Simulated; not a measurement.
Trial structures of Hg2O: starts and ends

These are results of an electronic-structure code, DFT PBE, scalar-relativistic, plane waves, PAW, not measurements. All cells share a 420 eV cutoff and Γ-centred k meshes spaced about 0.3 Å⁻¹ or finer (0.25 for metals, 2π included). No spin polarisation in the final relaxations.

Each guess was relaxed in cell and atoms at zero pressure, within the symmetry of its start. All energies are static (0 K, no zero-point motion). Coordination counts O atoms around Hg (those within 1.25 times the shortest such distance or 1.15 times the sum of covalent radii; a plus sign parts nearer from farther groups; the shortest distance is added where it is long for a bond; a slash parts the counts of unlike sites).

```
guess    made from  start group  V start (Å³/atom)                    end group  V end (Å³/atom)  coordination at the end  gap on mesh (eV)  E over the lowest end (meV/atom)
    1    Ag2S type       Cmc2_1               20.9                         Cmcm             28.2        Hg 1 from 2.8 Å/2              0.89                                14
    2  random cell           P1               24.4                           C2             22.5                   Hg 1+1                 0                                 0
    3   Te2Pd type        P-3m1               18.1  P-3m1 (anti-cadmium iodide)             18.0          Hg 3 from 2.5 Å                 0                                85
    4    Ta2H type        P-4m2               19.8                        P-4m2             19.4                     Hg 2                 0                                80
    5  random cell         Fmmm               20.8                         Fmmm             29.9                     Hg 2                 0                                78
    6   SmHg2 type         C2/m               20.2                            ?                ?                        ?                 ?                                 ?
```

Guess 6 as it starts:

Space group C2/m (No. 12). a = 6.455 Å, b = 4.979 Å, c = 3.949 Å, α = 90.00°, β = 107.21°, γ = 90.00°
```
atom  site  symmetry       x       y       z
  Hg    4i         m  0.3385  0.0000  0.6599
   O    2a       2/m  0.0000  0.0000  0.0000
```

Question: Fill in the missing row: what does this guess relax into, and where does it rank?

Answer: It ends in space group C2/m (No. 12), with a = 5.684 Å, b = 6.333 Å, c = 3.818 Å, β = 93.2°, 22.9 Å³/atom and a gap of 0.45 eV. It lies 82 meV/atom over the lowest end, within the noise of guess 4 and within the noise of guess 3. Counting O atoms around Hg, this end has Hg 1 and the lowest (guess 2) has Hg 1+1.

```
Hg O
1.0
     2.84196   -3.16664    0.00000
     2.84196    3.16664    0.00000
    -0.21517    0.00000    3.81159
Hg O
2 1
Direct
  0.30254 0.30254 0.31674
  0.69746 0.69746 0.68326
  0.00000 0.00000 0.00000
```

Formation energies are uncorrected and refer to the elements' standard structures at the same level (O₂ as a molecule). The references include crystalline Hg.

Question: Is the lowest end bound against the elements?

Answer: Yes: its formation energy is −0.16 eV/atom. A negative formation energy is needed for stability but isn't enough: competing phases decide.

For metals, differences of a few meV/atom aren't resolved. Weakly bound directions are ill-defined at this level, which has no dispersion term (C2, Cmcm, Fmmm, C2/m), and this can change margins and order among such cells. Spin–orbit coupling, which can matter for Hg, is left out. Kohn–Sham gaps at this level usually fall short of measured ones. The missing spin–orbit coupling can work the other way here. With atoms moved at random, C2 came back. Without a clear test, and held by symmetry: Cmcm, Fmmm, P-4m2, C2/m and P-3m1. A lower structure may well exist outside this small set. Some structure types and database cells were kept out of the candidates from the start, so a known form may be missing.

Run times: 12 of the runs behind this (inputs of 3 to 6 atoms; 2 unconverged or failed) lasted 6 s to 15 min of wall time each (median 84 s), on one thread of Arm Neoverse V1. Launch command: `dft run input.yaml --threads 1 --pin off --max-ram 2560MiB --backend cpu --events-out ev --progress --plain --runs-dir out`. The hosts were shared, and the program was a development build.
